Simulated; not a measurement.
Computed with DFT PBE, scalar-relativistic, plane waves, PAW. All cells share a 420 eV cutoff and Γ-centred k meshes spaced at most about 0.3 Å⁻¹ (about 0.25 or finer for metals, 2π included). Spin is collinear.

All energies are static (0 K, no zero-point motion).

Compare these two cells of VWS₃, each relaxed at this level.

A. (parallel moments up to 3.1 μB, with smaller opposite ones on S)

```
CELL_PARAMETERS angstrom
4.53713 0.00000 0.00000
0.00000 4.53713 0.00000
0.00000 0.00000 4.53713
ATOMIC_POSITIONS crystal
V 0.50000 0.50000 0.50000
S 0.50000 0.50000 0.00000
S 0.50000 0.00000 0.50000
S 0.00000 0.50000 0.50000
W 0.00000 0.00000 0.00000
```

B. (parallel moments up to 3.3 μB)

```
CELL_PARAMETERS angstrom
4.68070 0.00000 0.00000
0.00000 4.68070 0.00000
0.00000 0.00000 4.68070
ATOMIC_POSITIONS crystal
V 0.50000 0.50000 0.50000
S 0.50000 0.00000 0.00000
S 0.00000 0.50000 0.00000
S 0.00000 0.00000 0.50000
W 0.00000 0.00000 0.00000
```

Question: Which arrangement of the elements on these sites is preferred, and by what margin?

Answer: B is lower, by 0.35 eV/atom. The two share one framework of sites and differ in which element sits where. A has the cubic perovskite type, space group Pm-3m (No. 221), 18.7 Å³/atom and no gap on its mesh; B has the cubic perovskite type, space group Pm-3m (No. 221), 20.5 Å³/atom and no gap. Counting S atoms around V and W (those within 1.25 times the shortest such distance or 1.15 times the sum of covalent radii, 1.27 where that leaves under three; the shortest distance is added where it exceeds 1.18 times the sum of covalent radii), A has V 6, W 12 from 3.2 Å and B has V 12 from 3.3 Å, W 6. The lower one is the more open, so pressure narrows the difference. Even the lower one lies +0.34 eV/atom against the reference forms of the elements (uncorrected), so neither is stable at this level. In A, V is surrounded by 6 S at 2.27 Å; around S lie 2 V at 2.27 Å, 4 W at 3.21 Å and 8 S at 3.21 Å; around W lie 12 S at 3.21 Å. In B, V is surrounded by 12 S at 3.31 Å; S is surrounded by 2 W at 2.34 Å, 4 V at 3.31 Å and 8 S at 3.31 Å; W has 6 S at 2.34 Å. Both come from invented guesses. The lowest form computed isn't among them: it has space group P-6m2 (No. 187), 20.3 Å³/atom and lies 117 meV/atom below the best shown.

These runs have no spin–orbit coupling, which can matter for W. No Hubbard U is applied to the 3d shell of V. Another magnetic order may lie lower.
